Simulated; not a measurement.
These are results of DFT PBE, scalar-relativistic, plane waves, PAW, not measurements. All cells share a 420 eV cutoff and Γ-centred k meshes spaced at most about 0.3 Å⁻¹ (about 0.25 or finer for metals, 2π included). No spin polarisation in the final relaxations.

All energies are static (0 K, no zero-point motion).

Two relaxed structures of BSe:

1.

```cif
data_structure
_symmetry_space_group_name_H-M 'F-43m'
_symmetry_Int_Tables_number 216
_cell_length_a 4.9821
_cell_length_b 4.9821
_cell_length_c 4.9821
_cell_angle_alpha 90.000
_cell_angle_beta 90.000
_cell_angle_gamma 90.000
_cell_volume 123.66
loop_
_atom_site_label
_atom_site_type_symbol
_atom_site_symmetry_multiplicity
_atom_site_Wyckoff_symbol
_atom_site_fract_x
_atom_site_fract_y
_atom_site_fract_z
_atom_site_occupancy
B1 B 4 c 0.25000 0.25000 0.25000 1
Se1 Se 4 a 0.00000 0.00000 0.00000 1
```

2.

```cif
data_structure
_symmetry_space_group_name_H-M 'P4/nmm:1'
_symmetry_Int_Tables_number 129
_cell_length_a 3.8821
_cell_length_b 3.8821
_cell_length_c 5.8124
_cell_angle_alpha 90.000
_cell_angle_beta 90.000
_cell_angle_gamma 90.000
_cell_volume 87.60
loop_
_atom_site_label
_atom_site_type_symbol
_atom_site_symmetry_multiplicity
_atom_site_Wyckoff_symbol
_atom_site_fract_x
_atom_site_fract_y
_atom_site_fract_z
_atom_site_occupancy
B1 B 2 a 0.50000 0.50000 0.00000 1
Se1 Se 2 c 0.50000 0.00000 0.17087 1
```

Question: Which is lower in energy, and by how much?

Answer: Cell 2 is lower, by 223 meV/atom. Cell 1 has the zinc blende type, space group F-43m (No. 216), 15.5 Å³/atom and no gap on its mesh; cell 2 has the anti-litharge type, space group P4/nmm (No. 129), 21.9 Å³/atom and no gap. Even the lower one lies +0.70 eV/atom against the reference forms of the elements (uncorrected), so neither is stable at this level. In cell 1, around B lie 4 Se at 2.16 Å; Se is surrounded by 4 B at 2.16 Å. In cell 2, B is surrounded by 4 Se at 2.18 Å and 4 B at 2.75 Å; Se is surrounded by 4 B at 2.18 Å. Both come from invented guesses.

Weakly bound directions are ill-defined at this level, which has no dispersion term (P4/nmm), and this can change margins and order among such cells. In F-43m an odd number of electrons in the primitive cell allows no gap without spin; a larger cell or a magnetic state could open one. A magnetic state wasn't ruled out in cells without spin, among them F-43m. Cells relaxed within their symmetry can be saddle points.

Of two of the runs behind this (PBE cell relaxation; inputs of 2 to 4 atoms), the shorter took 19 s of wall time and the longer 31 s, on one thread of Arm Neoverse V2. Launch command: `dft run input.yaml --threads 1 --pin off --max-ram 2560MiB --backend cpu --events-out ev --progress --plain --runs-dir out`. The hosts were shared with other jobs. The program was a development build.
